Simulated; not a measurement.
# Ga (simple hexagonal type): a single-point run

Wanted: a converged single-point run for Ga (simple hexagonal type), and a check of what comes out.

Computed with an electronic-structure code (DFT, PBE, PAW with the program's default frozen-core files, scalar-relativistic, unless a step's input says otherwise).

1 further run of the same task is left out (it didn't finish).

## Step 1: The structure to begin with

It takes space group P6/mmm (No. 191, hexagonal). The conventional cell has a = 2.594 Å, b = 2.594 Å, c = 2.493 Å, α = 90.00°, β = 90.00°, γ = 120.00°. Ga (site symmetry 6/mmm) is surrounded by 8 Ga at 2.49 to 2.59 Å.

Structure file:

```cif
data_structure
_symmetry_space_group_name_H-M 'P 1'
_symmetry_Int_Tables_number 1
_cell_length_a 2.5945
_cell_length_b 2.5945
_cell_length_c 2.4931
_cell_angle_alpha 90.000
_cell_angle_beta 90.000
_cell_angle_gamma 120.000
_cell_volume 14.53
loop_
_atom_site_label
_atom_site_type_symbol
_atom_site_fract_x
_atom_site_fract_y
_atom_site_fract_z
_atom_site_occupancy
Ga1 Ga 0.00000 0.00000 0.00000 1
```

## Step 2: Input and run

The input, input.yaml:

```yaml
crystal:
  lattice:
    - [2.5944976736, 0.0, 0.0]
    - [-1.2972488368, 2.2469008954, 0.0]
    - [0.0, 0.0, 2.4930731822]
  atoms:
    - { symbol: Ga, position: [0.0, 0.0, 0.0] }
kpoints:
  mp_grid: { grid: [17, 17, 15] }
scf:
  occupations: { method: fermi_dirac, width: 0.05 }
  max_iter: 1
hamiltonian:
  xc: pbe
  pseudopotentials: { kind: paw }
output:
  forces: true
  stress: true
  eigenvalues: true
  populations: true
```

Started as:

```bash
> dft run input.yaml --threads 1 --pin off --max-ram 2048MiB --backend cpu --events-out ev --progress --plain --runs-dir out
```

The log of the run:

```text
Engine: dft
Pseudopotentials: kind: paw
Pseudopotential: Ga, paw, valence charge 13, recommended cutoff 420 eV (normal)
Functional definition: PBE
  parameter kappa = 0.804
  parameter beta = 0.06672455060314922
  exchange = pbe_x(kappa = kappa, mu = beta*pi^2/3)
  correlation = pbe_c(beta = beta)
Crystal: 1 atoms, lattice volume = 14.534 Å³
Basis set: ecut = 420 eV, 291 PW (Γ), exchange–correlation on 36×36×36 points (8 copies of the dense FFT grid, shifted against one another)
Bands: 11, of which v1, the nominal top of the filled ones, is band 7 counted from 1 (6 counted from 0)
Symmetry: 24 space group operations
Space group: P6/mmm (ITA 191), of the structure as read, at distance tolerance 2.4e-5 Å
k-points: 264 of 4335
Non-local potential: Ga, projectors of the file, l = 0: 2, l = 1: 2, l = 2: 3, l = 3: 1
PAW form: soft (Blöchl's): semilocal exchange-correlation on the pseudo side does not see the compensation charge
PAW one-centre angular grid: Ga, 590 points (default); XC on 64 Gauss nodes
Initial density: superposition of atomic densities (neutral atoms: chi_scale 0, normalization atom), corrected by the library's trained network
Initial wavefunctions: pseudopotential atomic-orbital guess
Functional: x = pbe(κ = 0.804, μ = 0.2195149727645171), c = pbe(β = 0.06672455060314922)
SCF iter   1: F=—  HF=-3782.650920 eV  |F-HF|=—  |Δ(HF+E_count)|=         —  Δρ=2.65e-3  dr2=1.16e-3  ethr=1.77e-3  ⟨swp⟩=3.4  Hψ=32127  notcnv=0
preconditioner: auto → none  [metal: Δε(μ)=0.015 eV  Ē_g=23.804 eV  σ=0.050 eV  W_gap=0.07  n_scr=2 (ndim 8)  ℏωp=35.1 eV  f_vac=0.000  D(μ)=0.42/eV (n_scr^D=0)  sad-step TF]
Error: did not converge after 1 iterations: dr2 = 1.16e-3 (threshold 1.00e-7), under the density mixer `msr1`, which `scf.mixing.algorithm: auto` chose by the deck's other keys (type `scf.mixing.algorithm: msr1` to keep it); raise `scf.max_iter`, which need not help a stalled SCF, or adjust the mixing (`scf.mixing`) or, under a smearing, its width (`scf.occupations.width`, in either direction: another width is another result); this SCF holds its density and magnetisation to the symmetry operations that it keeps, and cannot end on a state that breaks one of them: if the state sought breaks one, re-run with `crystal.symmetry.detect: false`, without `crystal.symmetry.time_reversal: true`, on a non-collinear deck whose state breaks time reversal, with `crystal.symmetry.time_reversal: false` beside it (there exact exchange or a DFT+U term alone can polarise the run; a magnetic state wants starting moments), where the deck allows it (that run may end on another state, and need not converge either); this run sums exchange and correlation on more points than the dense box has (`basis.xc_grid`), where a deck that converges on the dense box may not converge: try another level (where the key is left out runs that use forces, runs that use the stress, dielectric runs by a finite field, finite-displacement phonons, runs of phonons.displacement_patterns under a GGA or a meta-GGA, phonons by method: dfpt, dielectric runs by the response, runs on support functions, runs on PAW files under a meta-GGA or a hybrid on one, runs at kind: all_electron or under a hybrid on a GGA, runs under a text's formulas of a gradient, and runs on PAW files that evaluate rPW86 or Becke's exchange or LYP's correlation can take a finer level, which can go by the root key accuracy; a number is taken as typed), or, where it is served, `1`, the dense box, on which forces and the stress change with where the atoms sit on the grid; a lower level also moves a field's Born charges, by the response (dielectric, § Limitations, in the input reference) or by a finite field; under a meta-GGA, try another mixer (`scf.mixing.algorithm: anderson` or `broyden`); mind that the stability of the state on which such a run converges can go unchecked at the default of `scf.lower_state_search`; see `basis.xc_grid`, Limitations — the other mixer that `auto` picks from is left to try (`scf.mixing.algorithm: broyden`); it can need more iterations, either can converge an SCF that the other leaves open, and the two can end on different states; the input reference at `scf.mixing.algorithm` says more, and from which start to try it
```

Run time: 0.65 s. Hardware: 1 thread of AMD EPYC 9R45 (Zen 5), shared host; peak memory 0.34 GiB.

## Step 3: What went wrong

No self-consistency after 1 cycle. The density residual dr2 stood at 0.00116 eV (threshold 1.0e-7). Nothing that it prints is a result.

Look at the input: scf.max_iter is 1. The run was allowed too few self-consistency cycles to reach its threshold.

Fix: delete scf.max_iter (the default then holds).

## Step 4: The mended run

Edit input.yaml of step 2 so:

```diff
@@ -11,3 +11,2 @@
   occupations: { method: fermi_dirac, width: 0.05 }
-  max_iter: 1
 hamiltonian:
```

Started as:

```bash
> dft run input.yaml --threads 1 --pin off --max-ram 2048MiB --backend cpu --events-out ev --progress --plain --runs-dir out
```

From the output:

```text
[...]
Basis set: ecut = 420 eV, 291 PW (Γ), exchange–correlation on 36×36×36 points (8 copies of the dense FFT grid, shifted against one another)
[...]
k-points: 264 of 4335
[...]
SCF iter   1: F=—  HF=-3782.651086 eV  |F-HF|=—  |Δ(HF+E_count)|=         —  Δρ=2.96e-3  dr2=1.31e-3  ethr=1.77e-3  ⟨swp⟩=5.1  Hψ=17350  notcnv=0
preconditioner: auto → none  [metal: Δε(μ)=0.015 eV  Ē_g=23.804 eV  σ=0.050 eV  W_gap=0.07  n_scr=2 (ndim 8)  ℏωp=35.1 eV  f_vac=0.000  D(μ)=0.42/eV (n_scr^D=0)  sad-step TF]
SCF iter   2: F=—  HF=-3782.650686 eV  |F-HF|=—  |Δ(HF+E_count)|=   4.00e-4  Δρ=1.61e-3  dr2=4.88e-4  ethr=1.00e-5  ⟨swp⟩=1.3  Hψ=5115  notcnv=0
[...]
SCF iter   6: F=—  HF=-3782.650496 eV  |F-HF|=—  |Δ(HF+E_count)|=   1.35e-7  Δρ=4.16e-5  dr2=1.23e-7  ethr=7.69e-10  ⟨swp⟩=5.6  Hψ=13639  notcnv=0
SCF iter   7: F=-3782.650496 eV  HF=-3782.650496 eV  |F-HF|=2.12e-9  |Δ(HF+E_count)|=   6.75e-8  Δρ=5.05e-6  dr2=1.75e-9  ethr=7.69e-10  ⟨swp⟩=4.9  Hψ=11894  notcnv=0
[...]
SCF converged after 7 iterations
Free energy (F): -3782.650496 eV
[...]
E sigma→0 (E₀):  -3782.648742 eV
[...]
Fermi energy:    13.436897 eV
[...]
  P = ⅓ Tr σ = 28.9914 GPa (289.914 kbar)
[...]
```

Wall time 1.4 s (1 thread of AMD EPYC 9R45 (Zen 5), shared host); peak memory 0.39 GiB.

Both runs on one scale. The quantity is the density residual dr2, in eV.

```csv
cycle,first try,second try
1,0.00116,0.00131
2,-,4.9e-4
3,-,1.4e-4
4,-,4.9e-6
5,-,4.5e-7
6,-,1.2e-7
7,-,1.7e-9
```

## Step 5: Summary of results

```
                           quantity                        value
                          first try   not converged, 1 SCF cycle
                              cause  too low a cap on iterations
                         second try      converged, 7 SCF cycles
energy (zero set by the potentials)                -3782.6505 eV
                           pressure                    28.99 GPa
                    gap on the mesh    none (metal on this mesh)
                      largest force                   0.000 eV/Å
```

The second try converges in 7 SCF cycles. The structure is not at rest: the sound run finds 29 GPa, so these are no properties of the relaxed crystal. 
